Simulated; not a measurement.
## Calculated ³⁹K NMR of the central transition for K2ZrF6

Cell: a measured structure from the Crystallography Open Database (COD), ions relaxed with PBE at fixed cell.

Space group C2/c (No. 15); a = 6.5665, b = 11.4444, c = 6.9420 Å, β = 90.57°.

```
site  Wyckoff  site symmetry       x       y       z
   K       8f              1  0.5191  0.8430  0.5021
  Zr       4e              2  0.5000  0.5486  0.7500
  F7       8f              1  0.2916  0.9866  0.7184
 F11       8f              1  0.6919  0.6949  0.7754
 F15       8f              1  0.4662  0.6001  0.0461
```

One atom of each set is listed; the run and its k-mesh use a cell of 18 atoms with edges of 6.60, 6.60, 6.94 Å.

The numbers come from a DFT calculation (r2SCAN, plane waves and PAW, scalar-relativistic, 500 eV cutoff, Γ-centred 4×4×4 k-points, Fermi–Dirac smearing 0.02 eV).

³⁹K has I = 3/2 and Q = 60.30 mb (Pyykkö 2018); at 9.4 T its Larmor frequency is ν₀ = 18.7 MHz. Only the quadrupole interaction is simulated: positions count from each site's isotropic chemical shift, and shift anisotropy, dipolar and J coupling are left out.

Q: Simulate the second-order pattern (static powder, Gaussian broadening 1 kHz) of site K (10 F at 2.69–3.14 Å; also 2 K at 3.45–3.51 Å).

A: The calculation gives C_Q = -1.63 MHz and η = 0.17, so ν_Q = 0.817 MHz and the centre of gravity lies at -193 ppm (-3.60 kHz).

| offset (kHz) | height |
| --- | --- |
| -15.07 | 1 |
| -14.04 | 21 |
| -13.01 | 56 |
| -11.97 | 66 |
| -10.94 | 81 |
| -9.91 | 100 |
| -8.88 | 78 |
| -7.85 | 64 |
| -6.82 | 57 |
| -5.79 | 53 |
| -4.76 | 51 |
| -3.73 | 49 |
| -2.69 | 48 |
| -1.66 | 48 |
| -0.63 | 47 |
| 0.40 | 40 |
| 1.43 | 39 |
| 2.46 | 43 |
| 3.49 | 48 |
| 4.52 | 60 |
| 5.55 | 88 |
| 6.59 | 78 |
| 7.62 | 23 |
| 8.65 | 1 |

The run behind this (18 atoms in its input) took 46 s of wall time on one thread of Intel Xeon 6975P-C (Granite Rapids). Command: `dft run input.yaml --threads 1 --pin off --max-ram 3072MiB --backend cpu --events-out ev --progress --plain --runs-dir out`. The host was shared, so the time is rough. The program was a development build.
